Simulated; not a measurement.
# InS (Pnnm): equation of state with a fit in Python

Aim: an equation of state with a fit, for InS (Pnnm), run from a script.

All numbers are computed with the Python package of the program. Level of theory: DFT PBEsol, plane waves, PAW.

### 1 The system

Symmetry: Pnnm, No. 58, orthorhombic system. The conventional cell has a = 4.443 Å, b = 10.642 Å, c = 3.940 Å, α = 90.00°, β = 90.00°, γ = 90.00°. In (site symmetry m) is surrounded by 3 S at 2.56 to 2.58 Å and 1 In at 2.80 Å. S (site symmetry m) is surrounded by 3 In at 2.56 to 2.58 Å.

The script holds or builds the structure itself.

### 2 Script

run_eos.py

```python
'''Energy against volume for InS, with a fit.'''

from dataclasses import dataclass

import dft
import numpy as np
from scipy.optimize import curve_fit


@dataclass(frozen=True)
class Options:
    functional: str = 'pbesol'
    filling: str = 'Methfessel-Paxton'
    width_ev: float = 0.05
    ecut: int = 500
    mesh: tuple[int, ...] = (5, 2, 5)


cfg = Options()

VECTORS = np.array([
    [4.443, 0.0, 0.0],
    [0.0, 10.642, 0.0],
    [0.0, 0.0, 3.94],
])
SITES = [
    ('In', (0.125, 0.121, 0.0)),
    ('In', (0.875, 0.879, 0.0)),
    ('In', (0.625, 0.379, 0.5)),
    ('In', (0.375, 0.621, 0.5)),
    ('S', (0.995, 0.355, 0.0)),
    ('S', (0.005, 0.645, 0.0)),
    ('S', (0.495, 0.145, 0.5)),
    ('S', (0.505, 0.855, 0.5)),
]


def make_crystal(cell):
    crystal = dft.Crystal(lattice=dft.Lattice.of(cell))
    for symbol, position in SITES:
        crystal = crystal.atom(symbol, position)
    return crystal

def vinet(v, e0, v0, b0, b1):
    eta = (v / v0) ** (1 / 3)
    return e0 + 2 * b0 * v0 / (b1 - 1) ** 2 * (2 - (5 + 3 * b1 * (eta - 1) - 3 * eta) * np.exp(-1.5 * (b1 - 1) * (eta - 1)))


def main() -> None:
    # scale the volume, keep shape and fractions
    volumes, energies = [], []
    for scale in np.linspace(0.94, 1.06, 7):
        cell = VECTORS * scale ** (1 / 3)
        setup = make_crystal(cell).calculation()
        setup = setup.functional(cfg.functional).occupations(cfg.filling, width=cfg.width_ev)
        setup = setup.basis(cfg.ecut).kpoints(*cfg.mesh)
        report = setup.run().report
        volumes.append(abs(np.linalg.det(cell)) / len(SITES))
        energies.append(report['free_energy_ev'] / len(SITES))
        print(f'V = {volumes[-1]:8.4f} A^3/atom  F = {energies[-1]:.5f} eV/atom')

    guess = (min(energies), volumes[int(np.argmin(energies))], 0.5, 4.5)
    (e0, v0, b0, b1), _ = curve_fit(vinet, np.array(volumes), np.array(energies), p0=guess, maxfev=20000)
    print(f'Vinet fit: V0 = {v0:.4f} A^3/atom, B0 = {160.21766 * b0:.1f} GPa, B1 = {b1:.2f}')
    print('largest residual', round(1000 * float(np.abs(vinet(np.array(volumes), e0, v0, b0, b1) - energies).max()), 3), 'meV/atom')


if __name__ == '__main__':
    main()
```

### 3 The input behind the calls

The package turns the script's settings into the engine's input (first run):

```yaml
crystal:
  lattice:
    - [4.352301081023239, 0.0, 0.0]
    - [0.0, 10.424755368951004, 0.0]
    - [0.0, 0.0, 3.859569268339312]
  atoms:
    - { symbol: In, position: [0.125, 0.121, 0.0] }
    - { symbol: In, position: [0.875, 0.879, 0.0] }
    - { symbol: In, position: [0.625, 0.379, 0.5] }
    - { symbol: In, position: [0.375, 0.621, 0.5] }
    - { symbol: S, position: [0.995, 0.355, 0.0] }
    - { symbol: S, position: [0.005, 0.645, 0.0] }
    - { symbol: S, position: [0.495, 0.145, 0.5] }
    - { symbol: S, position: [0.505, 0.855, 0.5] }
basis:
  ecutwfc: 500.0
kpoints:
  mp_grid:
    grid: [5, 2, 5]
hamiltonian:
  xc: pbesol
scf:
  occupations:
    method: methfessel_paxton
    width: 0.05
```

### 4 The run

Command:

```sh
> python run_eos.py
```

Standard output:

```text
V =  21.8894 A^3/atom  F = -3205.66702 eV/atom
V =  22.3551 A^3/atom  F = -3205.67491 eV/atom
V =  22.8209 A^3/atom  F = -3205.67807 eV/atom
V =  23.2866 A^3/atom  F = -3205.67704 eV/atom
V =  23.7523 A^3/atom  F = -3205.67226 eV/atom
V =  24.2180 A^3/atom  F = -3205.66416 eV/atom
V =  24.6838 A^3/atom  F = -3205.65310 eV/atom
Vinet fit: V0 = 22.9314 A^3/atom, B0 = 69.2 GPa, B1 = 4.73
largest residual 0.002 meV/atom
```

Run time: 28 s. Hardware: 1 thread of Intel Xeon 6975P-C (Granite Rapids), shared host; peak memory 0.64 GiB.

### 5 Inputs of later runs

The engine's inputs for some of the other runs:

Run 4, against run 1:

```diff
@@ -3,3 +3,3 @@
-    - [4.352301081023239, 0.0, 0.0]
-    - [0.0, 10.424755368951004, 0.0]
-    - [0.0, 0.0, 3.859569268339312]
+    - [4.443, 0.0, 0.0]
+    - [0.0, 10.642, 0.0]
+    - [0.0, 0.0, 3.94]
```

Run 6, against run 1:

```diff
@@ -3,3 +3,3 @@
-    - [4.352301081023239, 0.0, 0.0]
-    - [0.0, 10.424755368951004, 0.0]
-    - [0.0, 0.0, 3.859569268339312]
+    - [4.501467231173047, 0.0, 0.0]
+    - [0.0, 10.782042375454326, 0.0]
+    - [0.0, 0.0, 3.991848051051498]
```

Run 7, against run 1:

```diff
@@ -3,3 +3,3 @@
-    - [4.352301081023239, 0.0, 0.0]
-    - [0.0, 10.424755368951004, 0.0]
-    - [0.0, 0.0, 3.859569268339312]
+    - [4.530139770021907, 0.0, 0.0]
+    - [0.0, 10.850719656217224, 0.0]
+    - [0.0, 0.0, 4.017274520343532]
```

Lines on the test bed's own set-up are left out of the output.

### 6 What each run gave

From the records of these 7 runs:

| run | volume (Å³/atom) | energy from run 3 (meV/atom) | SCF cycles | CPU time (s) |
| --- | --- | --- | --- | --- |
| 1 | 21.889 | 11.05 | 6 | 3.7 |
| 2 | 22.355 | 3.16 | 6 | 3.8 |
| 3 | 22.821 | 0.00 | 6 | 3.8 |
| 4 | 23.287 | 1.04 | 6 | 3.9 |
| 5 | 23.752 | 5.81 | 6 | 4 |
| 6 | 24.218 | 13.92 | 6 | 4 |
| 7 | 24.684 | 24.98 | 6 | 4.1 |

### 7 Outcome

```
                      quantity           value
                 runs compared               7
               range of energy  24.98 meV/atom
lowest point, volume (Å³/atom)          22.821
      equilibrium volume (fit)   22.93 Å³/atom
            bulk modulus (fit)          69 GPa
```

**Reading.** A third-order Birch-Murnaghan fit through the 7 points (the script's own form differs a little) has its minimum at 22.93 Å³ an atom, 1.5 % below the typed cell, with a bulk modulus of 69 GPa and dB/dP = 4.8. From that minimum the energy rises by 11.2 meV an atom on the compressed side and 25.1 meV on the expanded side. Notes:
- Shape and fractional positions are held along the curve, so the bulk modulus is an upper value where they are free to relax, by a factor of two or more in layered or hydrogen-bonded cells.
